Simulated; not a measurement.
**Structure optimisation: lutetium, bcc**

The calculation used an electronic-structure code, DFT, BLYP, plane waves (420 eV) with PAW, scalar-relativistic. The PAW files were generated under PBE, with cores re-solved for the functional.

k-point mesh 11×11×11, Fermi-Dirac smearing 0.1 eV, no spin polarisation. Cell and atoms relax.

Starting structure:

```yaml
crystal:
  lattice:
    - [-1.9464185914, 1.9464185914, 1.9464185914]
    - [1.9464185914, -1.9464185914, 1.9464185914]
    - [1.9464185914, 1.9464185914, -1.9464185914]
  atoms:
    - { symbol: Lu, position: [0.0, 0.0, 0.0] }
hamiltonian:
  xc: blyp
  pseudopotentials:
    kind: paw
    paw:
      Lu: "pseudopotentials/Lu.paw"
basis:
  ecutwfc: 420
  fft_grid_basis: typed
kpoints:
  mp_grid: { grid: [11, 11, 11], shift: [0, 0, 0] }
magnetization:
  spin_polarized: false
scf:
  occupations: { method: fermi_dirac, width: 0.1 }
relax:
  max_steps: 60
  f_tol: 0.01
  cell: {}
output:
  write_density: true
  write_potential: true
  elf: true
  volumetric_format: npy
```

The pressure at the start is 1.1 GPa. By how much does the volume change?

From 29.50 to 30.23 Å³ per atom, 2.5 %. The final cell has a = 3.925 Å.

How much energy does the relaxation gain?

2.6 meV per atom.

Path of the relaxation (the plane waves are chosen anew near the end, which can shift the energy a little):

| step | E − E(final) (meV/atom) | V (Å³/atom) | P (GPa) | max force (eV/Å) |
| --- | --- | --- | --- | --- |
| 0 | 2.58 | 29.496 | 1.11 | 0.000 |
| 1 | 0.22 | 30.228 | 0.03 | 0.000 |
| 2 | 0.00 | 30.228 | 0.04 | 0.000 |

The BLYP relaxation behind this took 3.3 s (wall time) on 2 threads of Arm Neoverse V2. The host was shared, so the time is rough. The program was a development build.
